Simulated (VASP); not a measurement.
# NiO: relaxation of the cell, by functional

NiO, Fm-3m (no. 225), 2 atoms in the cell.

| Functional | Volume (A^3) | Pressure left (GPa) | Ionic steps | SCF steps in all | Time (s) |
|---|---|---|---|---|---|
| mPWLYP | 19.454 | -0.02 | 5 | 151 | 97 |
| mPWPW | 18.680 | 0.10 | 3 | 40 | 31 |
| OLYP | 19.038 | 0.01 | 3 | 39 | 24 |

## Input of the first row

INCAR:
```
  ALGO = Normal
  EDIFF = 1E-7
  EDIFFG = -0.01
  ENCUT = 600
  GGA = LIBXC
  GGA_COMPAT = F
  IBRION = 2
  ISIF = 3
  ISMEAR = 0
  ISPIN = 2
  LASPH = T
  LCHARG = F
  LIBXC1 = GGA_X_MPW91
  LIBXC2 = GGA_C_LYP
  LMAXMIX = 4
  LORBIT = 11
  LREAL = F
  LWAVE = F
  MAGMOM = 1 0
  NELM = 100
  NSW = 40
  PREC = Accurate
  SIGMA = 0.02
```

KPOINTS:
```
k-points
0
Gamma
  9 9 9
```

POSCAR:
```
NiO
1.0
    0.0000000000      2.0859016414      2.0859016414
    2.0859016414      0.0000000000      2.0859016414
    2.0859016414      2.0859016414      0.0000000000
Ni O
1 1
Direct
    0.0000000000      0.0000000000      0.0000000000
    0.5000000000      0.5000000000      0.5000000000
```

Commands:
```
cat potpaw_PBE.64/Ni/POTCAR potpaw_PBE.64/O/POTCAR > POTCAR
mpirun -np 1 vasp_std > vasp.out
```

Changes of the last row against the first:
```
- LIBXC1 = GGA_X_MPW91
+ LIBXC1 = GGA_X_OPTX
```

VASP 6.6.1 took 97 s on 1 core (Intel Xeon 6975P-C (Granite Rapids)), a shared host.
